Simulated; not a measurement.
**rocksalt-structured RhTe**

Computed with an electronic-structure code (plane waves, PAW, 500 eV cutoff): r²SCAN, scalar-relativistic, no spin polarisation, 10×10×10 k-mesh, Gaussian smearing of 0.05 eV; PAW files: the program's generated set soft_2.

```
CELL_PARAMETERS angstrom
0.00000 2.72435 2.72435
2.72435 0.00000 2.72435
2.72435 2.72435 0.00000
ATOMIC_POSITIONS crystal
Rh 0.50000 0.50000 0.50000
Te 0.00000 0.00000 0.00000
```

The start was a prototype's sites filled with these elements. The Crystallography Open Database lists the compound in space group P63/mmc, so this is a trial structure.

The cell has space group Fm-3m (read at 0.01 Å). In it the stress is 0.00, 0.00, 0.00, 0.00, 0.00, 0.00 GPa and the largest force component 0.000 eV/Å. Each change below starts from this cell, without further relaxation. Stress is in GPa, positive in compression, in the order xx, yy, zz, yz, xz, xy; energies are counted from the cell above and are free energies with the smearing's entropy, which match forces and stress in a metal.

Task: One atom was moved along a Cartesian axis, and these forces appeared. Which atom, and about how far?
```
atom  Fx (eV/Å)      Fy     Fz
 Rh1      0.000  -0.142  0.000
 Te2      0.000   0.142  0.000
```

Result: Atom 1 (Rh) is moved by 0.12 Å along y; the energy changes by 3.6 meV per cell. Moving the other atom the opposite way is the same thing.

Task: What stress follows from an engineering strain of 1 % in yz, atoms carried along?

Result: -0.02, 0.00, 0.00, -0.10, 0.00, 0.00 GPa; the energy changes by 0.1 meV per cell.
The change of the stress over the strain gives a clamped-atom stiffness of about 9.5 GPa for this component.

Task: All atoms and the cell are disturbed at random:
```
CELL_PARAMETERS angstrom
-0.00797 2.74584 2.70480
2.70876 0.02663 2.67020
2.74953 2.75202 -0.01414
ATOMIC_POSITIONS crystal
Rh 0.47269 0.51230 0.49926
Te 0.02731 0.98770 0.00074
```
Give the energy change, the stress and the forces.

Result: 16.2 meV per cell; stress 0.13, 2.73, 3.27, 0.40, -0.02, -0.59 GPa.
```tsv
atom	Fx (eV/Å)	Fy	Fz
Rh1	-0.043	0.254	0.141
Te2	0.043	-0.254	-0.141
```

These numbers lack spin–orbit coupling. The cell is a metal with an odd number of electrons, and spin polarisation wasn't tried.

Timing: 4 timed runs behind this (r2SCAN single point; inputs of 2 atoms) needed 8.3 to 40 s of wall time each, on 2 threads of Arm Neoverse V2. Launch command: `dft run input.yaml --threads 2 --pin off --max-ram 2662MiB --backend cpu --events-out ev --progress --plain --runs-dir out`. The hosts were shared, and the program was a development build.
